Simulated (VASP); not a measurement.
A run of VASP 6.6.1 is set up as follows.

INCAR

```
SYSTEM = MoAs2
PREC = Accurate ; ENCUT = 600
EDIFF = 1E-7 ; ISMEAR = -1
SIGMA = 0.05 ; LREAL = .False.
LASPH = .True. ; NELM = 100
ALGO = Normal ; ISIF = 3
LWAVE = .False. ; LCHARG = .False.
GGA = PE ; IBRION = 2
NSW = 100 ; EDIFFG = -0.005
```

Contents of KPOINTS:

```
Automatic mesh
0
Gamma
  11 11 11
  0 0 0
```

File POSCAR:

```
MoAs2
1.0
    0.0000000000      3.0068621148      3.0068621148
    3.0068621148      0.0000000000      3.0068621148
    3.0068621148      3.0068621148      0.0000000000
Mo As
1 2
Direct
    0.0000000000      0.0000000000      0.0000000000
    0.2500000000      0.2500000000      0.2500000000
    0.7500000000      0.7500000000      0.7500000000
```

Potentials or basis: VASP PAW PBE potentials, release 64 (Mo_sv, As).

The run is started by

```console
$ cat potpaw_PBE.64/Mo_sv/POTCAR potpaw_PBE.64/As/POTCAR > POTCAR
$ mpirun -np 1 vasp_std > vasp.out
```

Q: What does it give for the space group after relaxing (to 0.05 Å)?

A: Fm-3m (No. 225).

Q: Predict the relaxed volume.

A: 19.26 Å³/atom.

Q: Predict the band gap on the k mesh.

A: None (metal or under the smearing width).

Step by step:
| step | energy change (eV) | largest force (eV/Å) | pressure (GPa) | volume (Å³) |
| --- | --- | --- | --- | --- |
| 1 | 0.0000 | 0.0000 | 8.20 | 54.37 |
| 2 | 0.0162 | 0.0000 | -7.15 | 62.00 |
| 3 | -0.0834 | 0.0000 | -0.09 | 57.85 |
| 4 | -0.0834 | 0.0000 | 0.06 | 57.78 |
| 5 | -0.0834 | 0.0000 | 0.06 | 57.78 |
| 6 | -0.0834 | 0.0000 | 0.06 | 57.78 |
| 7 | -0.0834 | 0.0000 | 0.06 | 57.78 |
| 8 | -0.0834 | 0.0000 | 0.06 | 57.78 |
| 9 | -0.0834 | 0.0000 | 0.06 | 57.78 |
| 10 | -0.0834 | 0.0000 | 0.06 | 57.78 |
| 11 | -0.0834 | 0.0000 | 0.06 | 57.78 |
| 12 | -0.0834 | 0.0000 | 0.05 | 57.78 |
| 13 | -0.0834 | 0.0000 | 0.05 | 57.78 |
| 14 | -0.0834 | 0.0000 | 0.05 | 57.78 |
| 15 | -0.0834 | 0.0000 | 0.05 | 57.79 |
| 16 | -0.0834 | 0.0000 | 0.04 | 57.79 |

Timing: the PBE cell relaxation behind this (3 atoms in its input) took 3.6 min of wall time on one MPI rank of Intel Xeon 6975P-C (Granite Rapids). The host was shared with other jobs.
